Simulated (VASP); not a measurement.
CrN:

```
Cr N
1.0
     2.50869    0.00000    0.00000
     0.00000    2.50869    0.00000
     0.00000    0.00000    2.50869
Cr N
1 1
Direct
  0.50000 0.50000 0.50000
  0.00000 0.00000 0.00000
```

The cell was built by a generator and needn't be a form met in nature.

* Program: VASP 6.6.1
* Task: single point
* Functional: PBE
* Potentials or basis: VASP PAW PBE potentials, release 64 (Cr_pv, N)
* Cutoff: 520 eV
* k mesh: 11 × 11 × 11
* Occupations: fermi-dirac, width 0.05 eV
* Spin: collinear spin, ferromagnetic start
* Starting moments: [3.0, 0.0] μB

On this cell: pressure 0.1 GPa; largest force zero by symmetry; net moment 0.87 μB per cell; site moments Cr +0.98; N -0.12 μB; band gap on the k mesh none (metal or under the smearing width).

The same run follows on a disturbed copy (atoms moved at random, drawn with an rms of 0.05 Å):

```
Cr N
1.0
     2.50869    0.00000    0.00000
     0.00000    2.50869    0.00000
     0.00000    0.00000    2.50869
Cr N
1 1
Cartesian
  1.2522 1.2593 1.2466
  0.0333 0.0138 0.0035
```

Question: What changes?

Answer: The energy (extrapolated to zero smearing) moves by -0.2 meV/atom; pressure 0.3 GPa; largest force 0.017 eV/Å; net moment 0.86 μB per cell; site moments Cr +0.98; N -0.12 μB; band gap on the k mesh none (metal or under the smearing width).

Forces on the atoms (eV/Å):
```
Cr  -0.015 -0.004 -0.005
N    0.015  0.004  0.005
```

Stress tensor (GPa, compression positive):
```
0.43 0.14 0.17
0.14 0.21 0.04
0.17 0.04 0.22
```

Caveats: a cell with one magnetic atom can't hold antiferromagnetic order, which such compounds often take.

Timing: of two timed runs behind this (PBE single point; inputs of 2 atoms), the shorter needed 23 s of wall time and the longer 3.4 min, on one MPI rank of Intel Xeon 6975P-C (Granite Rapids). Launch command: `mpirun -np 1 vasp_std > vasp.out`. The hosts were shared with other jobs.
